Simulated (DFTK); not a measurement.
# NiO (Pm-3m) in DFTK: reference runs

Reference runs on NiO: the cell as given.

Program: DFTK 0.8.2. These are calculated values, not measurements. Logs are shortened: lines on timing, memory, paths and dates and some standing lists are left out, and cuts for length are marked.

**1. Starting point**

It takes space group Pm-3m (No. 221, cubic). Conventional cell: a = 2.505 Å, b = 2.505 Å, c = 2.505 Å, α = 90.00°, β = 90.00°, γ = 90.00°. Ni (site symmetry m-3m) has 8 O at 2.17 Å as nearest neighbours. O (site symmetry m-3m) has 8 Ni at 2.17 Å as nearest neighbours.

Measurements of this composition are mostly on another form, of space group No. 225.

**2. Single point, PBE, collinear spin, ferromagnetic start**

run.jl reads:

```julia
using DFTK
using PseudoPotentialData
using Unitful, UnitfulAtomic
using LinearAlgebra, Printf
include("save.jl")
disable_threading()

# lattice vectors are the columns
lattice = austrip(1u"Å") * [    2.50461538            0.0            0.0;
                      0.0     2.50461538            0.0;
                      0.0            0.0     2.50461538]
symbols   = [:Ni, :O]
positions = [[0.0, 0.0, 0.0],
             [0.5, 0.5, 0.5]]
pseudopotentials = PseudoFamily("dojo.nc.sr.pbe.v0_4_1.standard.upf")
elements = Dict(s => ElementPsp(s, pseudopotentials) for s in unique(symbols))
atoms    = [elements[s] for s in symbols]
magnetic_moments = [1.0, 0.0]

build_model(lattice, positions; symmetries=true) =
    model_DFT(lattice, atoms, positions;
              functionals=PBE(),
              magnetic_moments,
              spin_polarization=:collinear,
              temperature=austrip(0.05u"eV"),
              smearing=Smearing.FermiDirac(),
              symmetries)
Ecut  = 49.0  # hartree
kgrid = [11, 11, 11]
tol   = 1e-6
to_GPa = ustrip(uconvert(u"GPa", 1u"hartree/bohr^3"))

model = build_model(lattice, positions)
basis = PlaneWaveBasis(model; Ecut, kgrid)
display(basis)
scfres = self_consistent_field(basis;
                               tol,
                               ρ=guess_density(basis, magnetic_moments),
                               nbandsalg=AdaptiveBands(model; n_bands_converge=17))
display(scfres.energies)
@printf "Fermi level: %.6f eV\n" ustrip(auconvert(u"eV", something(scfres.εF, NaN)))
forces = compute_forces_cart(scfres)
println("Forces (eV/Å)")
for (s, f) in zip(symbols, forces)
    @printf "%-3s %12.6f %12.6f %12.6f\n" s ustrip.(auconvert.(u"eV/Å", f))...
end
stress = compute_stresses_cart(scfres)
println("Stress (GPa)")
display(round.(stress * to_GPa; digits=4))
@printf "Total moment: %.4f μB\n" sum(spin_density(scfres.ρ)) * scfres.basis.dvol
println("Levels at the first k-point (eV): ", round.(ustrip.(auconvert.(u"eV", scfres.eigenvalues[1][1:scfres.n_bands_converge])); digits=4))
save_scf!(scfres; forces, stress)
```

Potentials or basis: dojo.nc.sr.pbe.v0_4_1.standard.upf (PBE).

Launch:

```sh
> julia --threads=1 run.jl  # save.jl only writes the numbers to a file and isn't shown; printed stress counts tension as positive; times include loading and compiling
```

The program printed:

```text
PlaneWaveBasis discretization:

    Ecut                 : 49.0 Ha
    fft_size             : (32, 32, 32), 32768 total points
    kgrid                : MonkhorstPack([11, 11, 11])
    num.   red. kpoints  : 1331
    num. irred. kpoints  : 56

    Discretized Model(gga_x_pbe+gga_c_pbe, 3D):
        lattice (in Bohr)    : [4.73304   , 0         , 0         ]
                               [0         , 4.73304   , 0         ]
                               [0         , 0         , 4.73304   ]
        unit cell volume     : 106.03 Bohr³

        atoms                : NiO
        pseudopot. family    : PseudoFamily("dojo.nc.sr.pbe.v0_4_1.standard.upf")

        num. electrons       : 24
        spin polarization    : collinear
        temperature          : 0.0018375 Ha
        smearing             : DFTK.Smearing.FermiDirac()

        terms                : Kinetic()
                               AtomicLocal()
                               AtomicNonlocal()
                               Ewald(nothing)
                               PspCorrection()
                               Hartree()
                               Xc(gga_x_pbe, gga_c_pbe)
                               Entropy()
n     Energy            log10(ΔE)   log10(Δρ)   Magnet   |Magn|   Diag   Δtime
---   ---------------   ---------   ---------   ------   ------   ----   ------
  1   -184.2134869870                   -0.85    1.234    1.234    3.9    5.11s
  2   -184.2410129165       -1.56       -1.25    1.232    1.248    1.0    2.19s
  3   -184.2433812206       -2.63       -1.54    1.231    1.264    2.4    3.11s
  4   -184.2434592168       -4.11       -1.97    1.260    1.301    1.0    2.03s
  5   -184.2435057095       -4.33       -2.08    1.285    1.326    1.0    1.95s
  6   -184.2435284953       -4.64       -2.13    1.315    1.356    1.0    1.95s
  7   -184.2435606455       -4.49       -2.21    1.377    1.420    1.2    1.99s
  8   -184.2436325630       -4.14       -2.56    1.579    1.632    2.1    2.51s
  9   -184.2436502929       -4.75       -3.02    1.666    1.724    2.0    3.01s
 10   -184.2436510134       -6.14       -3.32    1.657    1.713    1.3    2.06s
 11   -184.2436509610   +   -7.28       -3.21    1.677    1.734    2.4    2.53s
 12   -184.2436511589       -6.70       -3.71    1.662    1.718    2.3    2.50s
 13   -184.2436511710       -7.92       -3.74    1.667    1.724    2.3    2.52s
 14   -184.2436511816       -7.97       -4.38    1.663    1.720    1.8    2.82s
 15   -184.2436511832       -8.78       -4.59    1.664    1.720    1.8    2.31s
 16   -184.2436511843       -8.98       -5.22    1.664    1.721    1.5    2.11s
 17   -184.2436511845       -9.63       -5.71    1.664    1.721    2.2    2.58s
 18   -184.2436511845   +  -10.43       -5.85    1.664    1.721    1.5    2.09s
 19   -184.2436511845      -10.88       -6.40    1.664    1.721    1.1    1.99s
Energy breakdown (in Ha):
    Kinetic             90.4866665
    AtomicLocal         -149.5361754
    AtomicNonlocal      -29.2080034
    Ewald               -126.2028200
    PspCorrection       5.8308802
    Hartree             50.0332662
    Xc                  -25.6465719
    Entropy             -0.0008933

    total               -184.243651184499
Fermi level: 10.966310 eV
Forces (eV/Å)
Ni      0.000000    -0.000000    -0.000000
O       0.000000    -0.000000    -0.000000
Stress (GPa)
3×3 StaticArraysCore.SMatrix{3, 3, Float64, 9} with indices SOneTo(3)×SOneTo(3):
 -29.5337    0.0       0.0
   0.0     -29.5337    0.0
   0.0       0.0     -29.5337
Total moment: 1.6640 μB
Levels at the first k-point (eV): [-93.232, -53.6268, -53.6268, -53.6268, -10.342, 6.8184, 6.8184, 7.9096, 7.9096, 7.9096, 9.0871, 9.0871, 9.0871, 12.7271, 27.466, 27.466, 33.0321]
```

It took 95 s on 1 thread of AMD EPYC 9R45 (Zen 5), shared host; peak memory 1.9 GiB.

Results:

```
Free energy            : -5013.5252 eV
Pressure               : 29.5 GPa
Band gap on the k mesh : none (metal or under the smearing width)
Net moment             : 1.66 μB per cell
Absolute moment        : 1.72 μB per cell
Site moments           : Ni +1.23; O +0.43 μB
```

Caveat: the pressure on the cell as given is tens of GPa; a cell with one magnetic atom can't hold antiferromagnetic order, which such compounds often take; semilocal functionals often make such compounds metallic where correlation or magnetic order opens a gap, which also shifts bond lengths. With open d or f shells a metallic result of PBE can be an artefact of self-interaction; +U or a hybrid may open a gap.
